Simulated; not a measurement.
**GdP: from a first guess to the relaxed rocksalt type**

First guess:

```yaml
crystal:
  lattice:
    - [0.00000, 2.71300, 2.71300]
    - [2.71300, 0.00000, 2.71300]
    - [2.71300, 2.71300, 0.00000]
  atoms:
    - { symbol: Gd, position: [0.00000, 0.00000, 0.00000] }
    - { symbol: P, position: [0.50000, 0.50000, 0.50000] }
```

Theory: DFT, PBE, PAW with the program's default frozen-core files, scalar-relativistic.

Cell and atoms relax within the symmetry of the start on a 13×13×13 k mesh with 0.08 eV Fermi–Dirac smearing, from parallel moments.

The start is built from a prototype, known or not as a phase of this compound; the cutoff is 420 eV.

Semilocal functionals without a Hubbard term describe localised f shells poorly; where the shell is localised, the real material differs.

Spin–orbit coupling is left out, though it moves levels of the heavy atoms by tenths of an eV or more.

The magnetic state is the one reached from parallel moments; other orders may lie lower.

Task: What is the pressure of the first guess?

Result: 17.73 GPa.

Task: What does it relax to?

Result: a = 5.733 Å, b = 5.733 Å, c = 5.733 Å, α = 90.00°, β = 90.00°, γ = 90.00° (conventional cell), 23.55 Å³ per atom:
```xyz
2
Lattice="0.0000 2.8663 2.8663 2.8663 0.0000 2.8663 2.8663 2.8663 0.0000" Properties=species:S:1:pos:R:3 pbc="T T T"
Gd    0.0000    0.0000    0.0000
P     2.8663    2.8663    2.8663
```

Task: How much energy does the relaxation release?

Result: 174 meV/atom.

Task: What moment does the relaxed primitive cell (2 atoms) carry?

Result: 6.99 μB.

Run time: the run behind this (2 atoms in its input) needed 41 s on one thread (processor not recorded). Launch command: `dft run input.yaml --threads 1 --pin off --max-ram 3072MiB --backend cpu --events-out ev --progress --plain --runs-dir out`. The program was a development build.
